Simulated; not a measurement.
The calculation used DFT PBE, scalar-relativistic, plane waves, PAW. All cells share a 420 eV cutoff and Γ-centred k meshes spaced about 0.3 Å⁻¹ or finer (0.25 for metals, 2π included). No spin polarisation.

All energies are static (0 K, no zero-point motion).

Two relaxed structures of La5N2:

A.

```
CELL_PARAMETERS angstrom
3.72156 0.00000 0.00000
-1.86078 3.22297 0.00000
0.00000 0.00000 15.98907
ATOMIC_POSITIONS crystal
La 0.00000 0.00000 0.00000
La 0.66667 0.33333 0.81720
La 0.33333 0.66667 0.18280
La 0.66667 0.33333 0.40914
La 0.33333 0.66667 0.59086
N 0.66667 0.33333 0.10398
N 0.33333 0.66667 0.89602
```

B.

```
CELL_PARAMETERS angstrom
5.95883 -2.65848 0.00000
5.95883 2.65848 0.00000
-5.45192 0.00000 6.01291
ATOMIC_POSITIONS crystal
La 0.61762 0.61762 0.83054
La 0.38238 0.38238 0.16946
La 0.17015 0.17015 0.57487
La 0.82985 0.82985 0.42513
La 0.00000 0.00000 0.00000
N 0.10364 0.10364 0.80410
N 0.89636 0.89636 0.19590
```

Question: Which form is favoured at zero pressure, and by what margin per atom?

Answer: A is lower, by 28 meV/atom. A has space group P-3m1 (No. 164), 27.4 Å³/atom and no gap on its mesh; B has space group C2/m (No. 12), 27.2 Å³/atom and no gap. Counting La atoms around N (those within 1.25 times the shortest such distance or 1.15 times the sum of covalent radii; a plus sign parts nearer from farther groups), A has N 3+3 and B has N 6. In A, La on a site of symmetry -3m is surrounded by 6 N at 2.72 Å and 12 La at 3.63–3.72 Å; around La on a site of symmetry 3m lie 3 N at 2.49 Å, 9 La at 3.63–3.72 Å and 3 La at 4.21 Å; around N lie 3 La at 2.49 Å and 3 La at 2.72 Å; 1 more site not described. In B, La on a site of symmetry m has 3 N at 2.57–2.66 Å, 10 La at 3.60–3.81 Å and 2 La at 4.05–4.23 Å; around La on a second site of symmetry m lie 2 N at 2.46–2.57 Å, 1 La at 3.36 Å, 10 La at 3.63–4.03 Å and 1 La at 4.23 Å; N is surrounded by 6 La at 2.46–2.66 Å; 1 more site not described. Both come from trial cells of a structure search.

The k mesh leaves some 4 meV/atom of noise in the energy of each metallic cell. In P-3m1, C2/m an odd number of electrons in the primitive cell allows no gap without spin; a larger cell or a magnetic state could open one. A magnetic state wasn't ruled out in cells without spin, among them P-3m1, C2/m. With atoms moved at random, A came back. B had no clear such test and can be a saddle point.

Wall time of the runs, where recorded: PBE cell relaxation (2 runs, 7 atoms), 2.6 to 8 min each on one thread; PBE phonon run, 12 min on 3 threads. They ran on Intel Xeon Platinum 8259CL (Skylake/Cascade Lake). Launch command of the longest: `dft run input.yaml --threads 3 --pin off --max-ram 7680MiB --backend cpu --events-out ev --progress --plain --runs-dir out`. This isn't a like-for-like benchmark. The hosts were shared, so the times are rough. The program was a development build.
